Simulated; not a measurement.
What a trial cell of Ga₂As₅ relaxes into

Computed with DFT PBE, scalar-relativistic, plane waves, PAW. Cutoff 420 eV, Gaussian smearing, Γ-centred meshes. Cell and atoms relax first on a coarse mesh, the cell is then made exact in the group found at 0.06 to 0.08 Å, and last on a converged mesh; the steps can't lower the symmetry of their start. No spin polarisation.

This trial cell of Ga₂As₅ was written down by chemical analogy (P-3m1, No. 164). Its size is a guess.

```
Ga As
1.0
     3.90000    0.00000    0.00000
    -1.95000    3.37750    0.00000
     0.00000    0.00000   23.30000
Ga As
4 10
Direct
  0.33333 0.66667 0.12880
  0.66667 0.33333 0.87120
  0.33333 0.66667 0.30040
  0.66667 0.33333 0.69960
  0.00000 0.00000 0.16950
  0.33333 0.66667 0.02360
  0.00000 0.00000 0.83050
  0.66667 0.33333 0.97640
  0.66667 0.33333 0.25970
  0.33333 0.66667 0.40560
  0.66667 0.33333 0.45490
  0.33333 0.66667 0.74030
  0.66667 0.33333 0.59440
  0.33333 0.66667 0.54510
```

The zero of energy is the elements' standard structures at the same level; no fitted shifts are applied.

Question: What does it relax into?

Answer: The symmetry stays P-3m1 (No. 164). The volume per atom grows by 14.4 %, from 21.9 to 25.1 Å³. The shortest distance goes from 2.44 Å (Ga–As) to 2.41 Å (Ga–As). Conventional cell: a = 3.963 Å, c = 25.828 Å. Around Ga on its first site lie 3 As at 2.41 Å and 1 As at 2.63 Å; Ga on its second site has 3 As at 2.42 Å and 1 As at 2.65 Å; around As on its first site lie 3 Ga at 2.41 Å; around As on its second site lie 3 As at 2.57 Å and 1 Ga at 2.63 Å; As on its third site has 3 Ga at 2.42 Å; 2 more sites not described.

```yaml
crystal:
  lattice:
    - [3.96270, 0.00000, 0.00000]
    - [-1.98135, 3.43180, 0.00000]
    - [0.00000, 0.00000, 25.82795]
  atoms:
    - { symbol: Ga, position: [0.33333, 0.66667, 0.12443] }
    - { symbol: Ga, position: [0.66667, 0.33333, 0.87557] }
    - { symbol: Ga, position: [0.33333, 0.66667, 0.29316] }
    - { symbol: Ga, position: [0.66667, 0.33333, 0.70684] }
    - { symbol: As, position: [0.00000, 0.00000, 0.15432] }
    - { symbol: As, position: [0.33333, 0.66667, 0.02274] }
    - { symbol: As, position: [0.00000, 0.00000, 0.84568] }
    - { symbol: As, position: [0.66667, 0.33333, 0.97726] }
    - { symbol: As, position: [0.66667, 0.33333, 0.26259] }
    - { symbol: As, position: [0.33333, 0.66667, 0.39582] }
    - { symbol: As, position: [0.66667, 0.33333, 0.44392] }
    - { symbol: As, position: [0.33333, 0.66667, 0.73741] }
    - { symbol: As, position: [0.66667, 0.33333, 0.60418] }
    - { symbol: As, position: [0.33333, 0.66667, 0.55608] }
```

Question: Give its energy and gap.

Answer: The formation energy is +0.01 eV/atom and the gap on the 12×12×2 mesh of the 14-atom cell is 0 eV (a metal).

The formation energy is too near zero to say whether this cell lies below the elements.

The last run used Gaussian smearing of 0.10 eV. The k mesh leaves some 4 meV/atom of noise in the energy of each metallic cell. No dispersion correction is applied, so the spacing and binding between layers, chains or molecules are poorly described. The reference form of As is held partly by dispersion forces, which this level lacks. A structure relaxed within its symmetry needn't be a true minimum. Another cell of the same search, in P3m1, lies 106 meV/atom lower, so this cell isn't the stable form at this level.

Timing: 3 of the runs behind this (PBE cell relaxation; inputs of 14 atoms) took 91 s to 20 min of wall time each, on one thread of AMD EPYC 7R43 (Zen 3). Launch command: `dft run input.yaml --threads 1 --pin off --max-ram 2560MiB --backend cpu --events-out ev --progress --plain --runs-dir out`. The hosts were shared, so the times are rough. The program was a development build.
